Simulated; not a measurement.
# Electron scattering at the Σ11 (332) boundary in bcc Nb with P (substitutional)

How much does the Σ11 (332) boundary in bcc Nb with P (substitutional) reflect electrons?

Calculated with an electronic-structure code; plane-wave DFT, PBE, PAW files; relaxation of a bicrystal slab with its lowest layers held; PAW set soft_1, in the first sound run; inputs show where later runs differ.

**1. The starting structure**

The cell holds 27 atoms: 26 Nb and 1 P. Its edges and angles: a = 4.676 Å, b = 5.483 Å, c = 30.032 Å, α = 90.0°, β = 90.0°, γ = 90.0°. It derives from Nb. built on the (3 3 2) plane; 2 overlapping atoms removed and the grains opened by 0 Å. Vacuum lies along c.

**2. Relaxing the bicrystal**

The boundary is built by mirroring the lower grain in the boundary plane and removing any atoms that overlap; then the P is put in at the boundary. A thin bicrystal slab is relaxed first, with the lowest layers held and the upper grain free to shift and open.

The input, input.yaml:

```yaml
crystal:
  lattice:
    - [4.6758143013, 0.0, 0.0]
    - [0.0, 5.4828782722, 0.0]
    - [0.0, 0.0, 30.0324492695]
  atoms:
    - { symbol: Nb, position: [1.0e-10, 0.2727272728, 0.1664865877] }
    - { symbol: Nb, position: [0.5000000001, 1.0e-10, 0.189958051] }
    - { symbol: Nb, position: [1.0e-10, 0.7272727273, 0.2134295142] }
    - { symbol: Nb, position: [0.5000000001, 0.4545454546, 0.2369009774] }
    - { symbol: Nb, position: [1.0e-10, 0.1818181819, 0.2603724406] }
    - { symbol: Nb, position: [0.5000000001, 0.9090909091, 0.2838439038] }
    - { symbol: Nb, position: [1.0e-10, 0.6363636364, 0.3073153671] }
    - { symbol: Nb, position: [0.5000000001, 0.3636363637, 0.3307868303] }
    - { symbol: Nb, position: [0.0, 0.0909090909, 0.3542582935] }
    - { symbol: Nb, position: [0.5, 0.8181818182, 0.3777297567] }
    - { symbol: Nb, position: [0.0, 0.5454545455, 0.4012012199] }
    - { symbol: Nb, position: [0.5, 0.2727272727, 0.4246726832] }
    - { symbol: P, position: [0.0, 0.0, 0.4481441464] }
    - { symbol: Nb, position: [0.0, 0.5454545455, 0.4950870728] }
    - { symbol: Nb, position: [0.5, 0.8181818182, 0.5185585361] }
    - { symbol: Nb, position: [0.0, 0.0909090909, 0.5420299993] }
    - { symbol: Nb, position: [0.5000000001, 0.3636363637, 0.5655014625] }
    - { symbol: Nb, position: [1.0e-10, 0.6363636364, 0.5889729257] }
    - { symbol: Nb, position: [0.5000000001, 0.9090909091, 0.6124443889] }
    - { symbol: Nb, position: [1.0e-10, 0.1818181819, 0.6359158522] }
    - { symbol: Nb, position: [0.5000000001, 0.4545454546, 0.6593873154] }
    - { symbol: Nb, position: [1.0e-10, 0.7272727273, 0.6828587786] }
    - { symbol: Nb, position: [0.5000000001, 1.0e-10, 0.7063302418] }
    - { symbol: Nb, position: [1.0e-10, 0.2727272728, 0.7298017051] }
    - { symbol: Nb, position: [0.5000000001, 0.5454545455, 0.7532731683] }
    - { symbol: Nb, position: [1.0e-10, 0.8181818183, 0.7767446315] }
    - { symbol: Nb, position: [0.5000000002, 0.090909091, 0.8002160947] }
kpoints:
  mp_grid: { grid: [5, 5, 1] }
hamiltonian:
  xc: pbe
  pseudopotentials: { kind: paw, paw: { folder: soft_1 } }
scf:
  occupations: { method: fermi_dirac, width: 0.1 }
relax:
  f_tol: 0.03
  max_steps: 80
  constraints: [{ sites: [0, 1, 2, 3, 4] }]
```

Launch:

```
$ dft run input.yaml --threads 4 --pin off --max-ram 15360MiB --backend cpu --events-out ev --progress --plain --runs-dir out
```

Numbers of over 12 decimals in the logs are rounded to 6 here.

The program printed:

```text
Engine: dft, aarch64-unknown-linux-gnu
Pseudopotentials: kind: paw
Pseudopotential: Nb, paw, valence charge 13, recommended cutoff 420 eV (normal), soft_1/Nb.paw
Pseudopotential: P, paw, valence charge 5, recommended cutoff 420 eV (normal), soft_1/P.paw
Functional definition: PBE
  parameter kappa = 0.804
  parameter beta = 0.066725
  exchange = pbe_x(kappa = kappa, mu = beta*pi^2/3)
  correlation = pbe_c(beta = beta)
Crystal: 27 atoms, lattice volume = 769.940 Å³
Basis set: ecut = 420 eV, 15009 PW (Γ), exchange–correlation on 64×80×432 points (8 copies of the dense FFT grid, shifted against one another)
Bands: 206, of which v1, the nominal top of the filled ones, is band 172 counted from 1 (171 counted from 0)
Symmetry: 2 space group operations
Space group: Pm (ITA 6), of the structure as read, at distance tolerance 9.2e-5 Å
k-points: 9 of 25 (time reversal used)
Non-local potential: Nb, projectors of the file, l = 0: 3, l = 1: 2, l = 2: 2, l = 3: 1
Non-local potential: P, projectors of the file, l = 0: 2, l = 1: 2, l = 2: 1
PAW form: soft (Blöchl's): semilocal exchange-correlation on the pseudo side does not see the compensation charge
PAW one-centre angular grid: Nb, 590 points (default); XC on 64 Gauss nodes
PAW one-centre angular grid: P, 110 points (default); XC on 64 Gauss nodes
Initial density: superposition of atomic densities (neutral atoms: chi_scale 0, normalization atom)
Initial wavefunctions: pseudopotential atomic-orbital guess
Functional: x = pbe(κ = 0.804, μ = 0.219515), c = pbe(β = 0.066725)
SCF iter   1: F=—  HF=-119130.403722 eV  |F-HF|=—  |Δ(HF+E_count)|=         —  Δρ=7.30e-2  dr2=3.43e2  ethr=3.10e-3  ⟨swp⟩=9.7  Hψ=8956  notcnv=0
preconditioner: auto → LDOS  [metal: Δε(μ)=0.005 eV  Ē_g=3.859 eV  σ=0.100 eV  W_gap=0.01  n_scr=172 (ndim 8)  ℏωp=15.5 eV  f_vac=0.280  D(μ)=25.62/eV (n_scr^D=188)  β→1.0]
SCF iter   2: F=—  HF=-119115.486169 eV  |F-HF|=—  |Δ(HF+E_count)|=    1.49e1  Δρ=5.78e-2  dr2=3.33e2  ethr=3.10e-3  ⟨swp⟩=10.3  Hψ=8463  notcnv=0  defer=4
SCF iter   3: F=—  HF=-119107.209329 eV  |F-HF|=—  |Δ(HF+E_count)|=    8.28e0  Δρ=1.66e-2  dr2=1.83e1  ethr=3.10e-3  ⟨swp⟩=10.1  Hψ=5969  notcnv=0  defer=2
SCF iter   4: F=—  HF=-119106.515282 eV  |F-HF|=—  |Δ(HF+E_count)|=   6.94e-1  Δρ=4.28e-3  dr2=7.14e-1  ethr=3.10e-3  ⟨swp⟩=3.2  Hψ=2305  notcnv=0
SCF iter   5: F=—  HF=-119106.451037 eV  |F-HF|=—  |Δ(HF+E_count)|=   6.42e-2  Δρ=1.88e-3  dr2=3.65e-1  ethr=2.08e-4  ⟨swp⟩=5.1  Hψ=3229  notcnv=0  defer=1
SCF iter   6: F=—  HF=-119106.447762 eV  |F-HF|=—  |Δ(HF+E_count)|=   3.28e-3  Δρ=8.93e-4  dr2=4.96e-2  ethr=1.07e-4  ⟨swp⟩=1.4  Hψ=2086  notcnv=0
SCF iter   7: F=—  HF=-119106.446003 eV  |F-HF|=—  |Δ(HF+E_count)|=   1.76e-3  Δρ=1.46e-4  dr2=2.95e-4  ethr=1.45e-5  ⟨swp⟩=2.0  Hψ=2286  notcnv=0
SCF iter   8: F=—  HF=-119106.446906 eV  |F-HF|=—  |Δ(HF+E_count)|=   9.03e-4  Δρ=5.81e-5  dr2=8.03e-5  ethr=8.60e-8  ⟨swp⟩=3.0  Hψ=3456  notcnv=0
SCF iter   9: F=—  HF=-119106.446908 eV  |F-HF|=—  |Δ(HF+E_count)|=   2.15e-6  Δρ=2.16e-5  dr2=2.26e-5  ethr=6.56e-9  ⟨swp⟩=5.0  Hψ=6529  notcnv=0
SCF iter  10: F=-119106.446908 eV  HF=-119106.446909 eV  |F-HF|=1.04e-6  |Δ(HF+E_count)|=   6.80e-7  Δρ=7.88e-6  dr2=1.73e-6  ethr=6.56e-9  ⟨swp⟩=4.0  Hψ=4900  notcnv=0
SCF 1 converged in 10 iterations: F = -119106.446908 eV  dr2 = 1.73e-6
  greatest PAW one-centre occupation: 0.998 electrons in one spin orbital (limit 2), on the Nb atom at site 7 (counted from 0), in its partial waves of l = 0
relax step   1: F+E_penalty+E_count = -119106.44690795 eV  Δ(F+E_penalty+E_count) = +0.000e0 eV  max|allowed force component| = 1.758e0 eV/Å  Δτ_max = 0.0000 Å  (10 SCF iters, dr2 threshold 2.25e-5 eV, accepted)
Initial density: handed on by an earlier stage of this run
Initial wavefunctions: those handed on with the density
iter 1 solved again at ethr=2.07e-3 eV; its pass at ethr=3.10e-3 eV (dr2=7.09e0 eV) is discarded
SCF iter   1: F=—  HF=-119107.741202 eV  |F-HF|=—  |Δ(HF+E_count)|=         —  Δρ=1.24e-2  dr2=7.68e0  ethr=2.07e-3  ⟨swp⟩=1.6  Hψ=6047  notcnv=0
preconditioner: auto → LDOS  [metal: Δε(μ)=0.007 eV  Ē_g=3.273 eV  σ=0.100 eV  W_gap=0.02  n_scr=172 (ndim 8)  ℏωp=15.5 eV  f_vac=0.288  D(μ)=38.63/eV (n_scr^D=368)  β→1.0]
SCF iter   2: F=—  HF=-119107.438528 eV  |F-HF|=—  |Δ(HF+E_count)|=   3.03e-1  Δρ=3.23e-3  dr2=2.70e-1  ethr=2.07e-3  ⟨swp⟩=3.1  Hψ=2392  notcnv=0
SCF iter   3: F=—  HF=-119107.438325 eV  |F-HF|=—  |Δ(HF+E_count)|=   2.03e-4  Δρ=1.74e-3  dr2=5.91e-2  ethr=7.87e-5  ⟨swp⟩=2.0  Hψ=3611  notcnv=0
SCF iter   4: F=—  HF=-119107.429967 eV  |F-HF|=—  |Δ(HF+E_count)|=   8.36e-3  Δρ=4.47e-4  dr2=3.83e-3  ethr=1.72e-5  ⟨swp⟩=2.0  Hψ=3184  notcnv=0
SCF iter   5: F=—  HF=-119107.429323 eV  |F-HF|=—  |Δ(HF+E_count)|=   6.44e-4  Δρ=1.03e-4  dr2=1.37e-4  ethr=1.12e-6  ⟨swp⟩=3.0  Hψ=3461  notcnv=0
SCF iter   6: F=-119107.429351 eV  HF=-119107.429356 eV  |F-HF|=5.43e-6  |Δ(HF+E_count)|=   3.31e-5  Δρ=3.58e-5  dr2=2.40e-5  ethr=2.92e-8  ⟨swp⟩=2.7  Hψ=7124  notcnv=0
SCF 2 converged in 6 iterations: F = -119107.429351 eV  dr2 = 2.40e-5
relax step   2: F+E_penalty+E_count = -119107.42935075 eV  Δ(F+E_penalty+E_count) = -9.824e-1 eV  max|allowed force component| = 9.865e-1 eV/Å  Δτ_max = 0.1948 Å  (6 SCF iters, dr2 threshold 1.00e-4 eV, accepted)
iter 1 solved again at ethr=2.02e-3 eV; its pass at ethr=3.10e-3 eV (dr2=6.92e0 eV) is discarded
SCF iter   1: F=—  HF=-119108.272068 eV  |F-HF|=—  |Δ(HF+E_count)|=         —  Δρ=1.13e-2  dr2=8.77e0  ethr=2.02e-3  ⟨swp⟩=1.3  Hψ=5998  notcnv=0
preconditioner: auto → LDOS  [metal: Δε(μ)=0.010 eV  Ē_g=3.294 eV  σ=0.100 eV  W_gap=0.02  n_scr=172 (ndim 8)  ℏωp=15.5 eV  f_vac=0.290  D(μ)=37.63/eV (n_scr^D=360)  β→1.0]
SCF iter   2: F=—  HF=-119108.046574 eV  |F-HF|=—  |Δ(HF+E_count)|=   2.25e-1  Δρ=3.04e-3  dr2=3.17e-1  ethr=2.02e-3  ⟨swp⟩=3.1  Hψ=2041  notcnv=0
SCF iter   3: F=—  HF=-119108.043326 eV  |F-HF|=—  |Δ(HF+E_count)|=   3.25e-3  Δρ=1.85e-3  dr2=6.84e-2  ethr=9.23e-5  ⟨swp⟩=2.0  Hψ=3246  notcnv=0
SCF iter   4: F=—  HF=-119108.030390 eV  |F-HF|=—  |Δ(HF+E_count)|=   1.29e-2  Δρ=3.79e-4  dr2=3.21e-3  ethr=1.99e-5  ⟨swp⟩=2.0  Hψ=3145  notcnv=0
SCF iter   5: F=—  HF=-119108.030763 eV  |F-HF|=—  |Δ(HF+E_count)|=   3.73e-4  Δρ=8.93e-5  dr2=1.21e-4  ethr=9.36e-7  ⟨swp⟩=3.0  Hψ=3251  notcnv=0
SCF iter   6: F=-119108.030776 eV  HF=-119108.030783 eV  |F-HF|=7.49e-6  |Δ(HF+E_count)|=   1.99e-5  Δρ=2.83e-5  dr2=1.73e-5  ethr=1.77e-8  ⟨swp⟩=3.0  Hψ=7236  notcnv=0
SCF 3 converged in 6 iterations: F = -119108.030776 eV  dr2 = 1.73e-5
relax step   3: F+E_penalty+E_count = -119108.03077559 eV  Δ(F+E_penalty+E_count) = -6.014e-1 eV  max|allowed force component| = 7.652e-1 eV/Å  Δτ_max = 0.1949 Å  (6 SCF iters, dr2 threshold 6.08e-5 eV, accepted)
[...]
relax step   4: F+E_penalty+E_count = -119108.53612659 eV  Δ(F+E_penalty+E_count) = -5.054e-1 eV  max|allowed force component| = 5.975e-1 eV/Å  Δτ_max = 0.2000 Å  (7 SCF iters, dr2 threshold 1.00e-4 eV, accepted)
[...]
relax step   5: F+E_penalty+E_count = -119108.83578240 eV  Δ(F+E_penalty+E_count) = -2.997e-1 eV  max|allowed force component| = 3.276e-1 eV/Å  Δτ_max = 0.1932 Å  (6 SCF iters, dr2 threshold 1.00e-4 eV, accepted)
[...]
relax step   6: F+E_penalty+E_count = -119109.02489425 eV  Δ(F+E_penalty+E_count) = -1.891e-1 eV  max|allowed force component| = 1.032e-1 eV/Å  Δτ_max = 0.2000 Å  (7 SCF iters, dr2 threshold 3.23e-5 eV, accepted)
[...]
relax step   7: F+E_penalty+E_count = -119109.10754965 eV  Δ(F+E_penalty+E_count) = -8.266e-2 eV  max|allowed force component| = 5.206e-2 eV/Å  Δτ_max = 0.1909 Å  (9 SCF iters, dr2 threshold 1.06e-6 eV, accepted)
[...]
relax step   8: F+E_penalty+E_count = -119109.11513807 eV  Δ(F+E_penalty+E_count) = -7.588e-3 eV  max|allowed force component| = 5.193e-2 eV/Å  Δτ_max = 0.0944 Å  (9 SCF iters, accepted)
SCF iter   1: F=—  HF=-119109.116659 eV  |F-HF|=—  |Δ(HF+E_count)|=         —  Δρ=1.17e-3  dr2=4.52e-2  ethr=4.35e-4  ⟨swp⟩=2.2  Hψ=2486  notcnv=0
preconditioner: auto → LDOS  [metal: Δε(μ)=0.011 eV  Ē_g=3.421 eV  σ=0.100 eV  W_gap=0.03  n_scr=172 (ndim 8)  ℏωp=15.5 eV  f_vac=0.317  D(μ)=34.83/eV (n_scr^D=306)  β→1.0]
SCF iter   2: F=—  HF=-119109.116116 eV  |F-HF|=—  |Δ(HF+E_count)|=   5.43e-4  Δρ=3.22e-4  dr2=3.27e-3  ethr=1.32e-5  ⟨swp⟩=1.0  Hψ=2133  notcnv=0
SCF iter   3: F=—  HF=-119109.116084 eV  |F-HF|=—  |Δ(HF+E_count)|=   3.16e-5  Δρ=1.90e-4  dr2=3.40e-4  ethr=9.53e-7  ⟨swp⟩=2.0  Hψ=3175  notcnv=0
SCF iter   4: F=—  HF=-119109.115978 eV  |F-HF|=—  |Δ(HF+E_count)|=   1.07e-4  Δρ=3.16e-5  dr2=1.83e-5  ethr=9.92e-8  ⟨swp⟩=2.1  Hψ=3211  notcnv=0
SCF iter   5: F=—  HF=-119109.116923 eV  |F-HF|=—  |Δ(HF+E_count)|=   9.46e-4  Δρ=8.59e-6  dr2=1.30e-6  ethr=5.32e-9  ⟨swp⟩=3.0  Hψ=3197  notcnv=0
SCF iter   6: F=—  HF=-119109.116923 eV  |F-HF|=—  |Δ(HF+E_count)|=   5.28e-8  Δρ=3.17e-6  dr2=1.71e-7  ethr=2.92e-11  ⟨swp⟩=5.0  Hψ=7026  notcnv=0
SCF iter   7: F=-119109.116923 eV  HF=-119109.116923 eV  |F-HF|=1.88e-9  |Δ(HF+E_count)|=   6.77e-8  Δρ=1.15e-6  dr2=1.78e-8  ethr=2.92e-11  ⟨swp⟩=5.0  Hψ=6025  notcnv=0
SCF 9 converged in 7 iterations: F = -119109.116923 eV  dr2 = 1.78e-8
relax step   9: F+E_penalty+E_count = -119109.11692316 eV  Δ(F+E_penalty+E_count) = -1.785e-3 eV  max|allowed force component| = 2.885e-2 eV/Å  Δτ_max = 0.0169 Å  (7 SCF iters, accepted)
SCF converged after 7 iterations
Free energy (F): -119109.116923 eV
Harris-Foulkes:  -119109.116923 eV  (|F-HF|=1.88e-9)
Internal energy: -119107.984665 eV  (E = F + TS)
E sigma→0 (E₀):  -119108.550794 eV
Entropy (-TS):   -1.132258 eV (-41.935 meV/atom)
Fermi energy:    9.805496 eV
--- Per-component energies (eV) ---
  E_band       = -4477.997548
  E_kinetic    = 9757.038839
  E_local      = -295352.664212  (includes V_loc(G=0)·N_el)
  E_nonlocal   = 2510.411488
  E_hartree    = 143472.205298
  E_xc         = -4371.642278
  E_vxc        = -5264.353219  (∫ρ·V_xc dr)
  E_paw        = -80697.738127  (= ΣΔE_a)
  E_vpaw       = -3072.826025  (= ΣTr[D̂ρ^β])
  E_aug_tail   = 0.001078  (compensation charges beyond the density's cutoff)
  E_ewald      = 105574.403250
  E_smearing   = -1.132258  (= −TS)
  E_closure    = -0.000000  (closes the sum)
  Σ components = -119109.116923   (vs F -119109.116923, Δ=0.00e0)
--- Forces (eV/Å), atoms counted from 1 ---
  atom   1  Nb    -0.00000000    -0.20038725     1.84141974
  atom   2  Nb    -0.00000000     0.05800376     0.21873437
  atom   3  Nb     0.00000000     0.42678403    -0.29531291
  atom   4  Nb    -0.00000000    -0.43425524    -0.84322318
  atom   5  Nb     0.00000000     0.15816803    -0.93046190
  atom   6  Nb     0.00000000    -0.00200568     0.00154263
  atom   7  Nb    -0.00000000    -0.01108199     0.00306162
  atom   8  Nb     0.00000000     0.00779095     0.00408547
  atom   9  Nb    -0.00000000     0.00134899    -0.00202594
  atom  10  Nb     0.00000000    -0.00826395    -0.01030674
  atom  11  Nb     0.00000000     0.00838495     0.00016334
  atom  12  Nb     0.00000000    -0.00553894    -0.00339318
  atom  13  P      0.00000000    -0.00914300     0.00464507
  atom  14  Nb     0.00000000    -0.00080931     0.01020325
  atom  15  Nb     0.00000000     0.00027945    -0.01444619
  atom  16  Nb    -0.00000000     0.01012280     0.01444366
  atom  17  Nb     0.00000000     0.00848135     0.00091053
  atom  18  Nb    -0.00000000    -0.01091944     0.00240382
  atom  19  Nb    -0.00000000     0.00758851    -0.00200485
  atom  20  Nb     0.00000000     0.01077752    -0.00303575
  atom  21  Nb     0.00000000    -0.00357837    -0.01545694
  atom  22  Nb    -0.00000000    -0.00292052     0.02800292
  atom  23  Nb     0.00000000     0.02051825    -0.01063916
  atom  24  Nb    -0.00000000    -0.00196742     0.02041439
  atom  25  Nb     0.00000000    -0.00930838    -0.00159270
  atom  26  Nb    -0.00000000    -0.01225851     0.01069763
  atom  27  Nb     0.00000000    -0.00580008    -0.02885235
  max |Σ_I F_I| component: 2.34e-5 eV/Å
--- Relaxed structure (9 steps of the walk, 9 accepted, 0 SCFs on fresh bases) ---
  F+E_penalty+E_count = -119109.11692316 eV   max|allowed force component| = 2.885e-2 eV/Å
  atoms:
    - { symbol: Nb, position: [0, 0.2727272728, 0.1664865877] }
    - { symbol: Nb, position: [0.5, 1.0e-10, 0.189958051] }
    - { symbol: Nb, position: [0, 0.7272727273, 0.213430] }
    - { symbol: Nb, position: [0.5, 0.454545, 0.236901] }
    - { symbol: Nb, position: [0, 0.181818, 0.260372] }
    - { symbol: Nb, position: [0.5, 0.912173, 0.283300] }
    - { symbol: Nb, position: [0, 0.635818, 0.306131] }
    - { symbol: Nb, position: [0.5, 0.360916, 0.332234] }
    - { symbol: Nb, position: [-1.3657730335071186e-18, 0.080418, 0.353382] }
    - { symbol: Nb, position: [0.5, 0.820551, 0.382805] }
    - { symbol: Nb, position: [-7.757966279810936e-19, 0.539495, 0.393126] }
    - { symbol: Nb, position: [0.5, 0.274411, 0.435159] }
    - { symbol: P, position: [-2.002687032528384e-18, -0.015383, 0.434971] }
    - { symbol: Nb, position: [-3.8293724768693076e-19, 0.542513, 0.476318] }
    - { symbol: Nb, position: [0.5, 0.825969, 0.487145] }
    - { symbol: Nb, position: [-7.067127876228697e-19, 0.085481, 0.516627] }
    - { symbol: Nb, position: [0.5, 0.365058, 0.538269] }
    - { symbol: Nb, position: [5.071917348155344e-19, 0.640260, 0.563169] }
    - { symbol: Nb, position: [0.5, 0.911896, 0.585707] }
    - { symbol: Nb, position: [7.899850432281372e-19, 0.187886, 0.610207] }
    - { symbol: Nb, position: [0.5, 0.454771, 0.632671] }
    - { symbol: Nb, position: [3.0473798280034294e-19, 0.729614, 0.656519] }
    - { symbol: Nb, position: [0.5, 0.00160706, 0.678589] }
    - { symbol: Nb, position: [-9.704774262603007e-19, 0.265273, 0.705610] }
    - { symbol: Nb, position: [0.5, 0.555469, 0.725216] }
    - { symbol: Nb, position: [-1.8518859452552484e-18, 0.803957, 0.747698] }
    - { symbol: Nb, position: [0.5, 0.084564, 0.763164] }
```

Run time: 7.9 min. Hardware: 4 threads of Arm Neoverse V1, shared host; peak memory 3.2 GiB; 31 min of CPU time.

Relaxation path:

```
step  energy less that of the first step (eV)  largest force component (eV/Å)
   1                                   0.0000                          1.7578
   2                                  -0.9824                          0.9865
   3                                  -1.5839                          0.7652
   4                                  -2.0892                          0.5975
   5                                  -2.3889                          0.3276
   6                                  -2.5780                          0.1032
   7                                  -2.6606                          0.0521
   8                                  -2.6682                          0.0519
   9                                  -2.6700                          0.0289
```

The run keeps the 2 symmetry operations that it works with, so distortions that break them were not tested.

The atoms that moved most (Å):

```csv
atom,dx,dy,dz,length
Nb27,0.000,-0.035,-1.113,1.113
Nb15,0.000,0.043,-0.943,0.944
Nb26,0.000,-0.078,-0.872,0.876
Nb25,0.000,0.055,-0.843,0.844
Nb23,0.000,0.009,-0.833,0.833
Nb17,0.000,0.008,-0.818,0.818
Nb19,0.000,0.015,-0.803,0.803
Nb21,0.000,0.001,-0.802,0.802
```

Numbers from this step:

```
free energy             : -119109.1169 eV
energy at zero smearing : -119108.5508 eV
Fermi energy            : 9.805 eV
```

The largest force component on a free atom ends at 0.029 eV/Å, under the tolerance of 0.03, after 9 steps.

[end of part 1 of 2]

[Logs are printed without paths, hosts, clocks, repeated set-up lines and the standing remarks that a program may print on its own settings, such as how far it seeks lower states.]

[Hosts, paths, dates, database ids (printed as entryN), source tags and the programs' standing remarks are cut or masked in the printed files.]
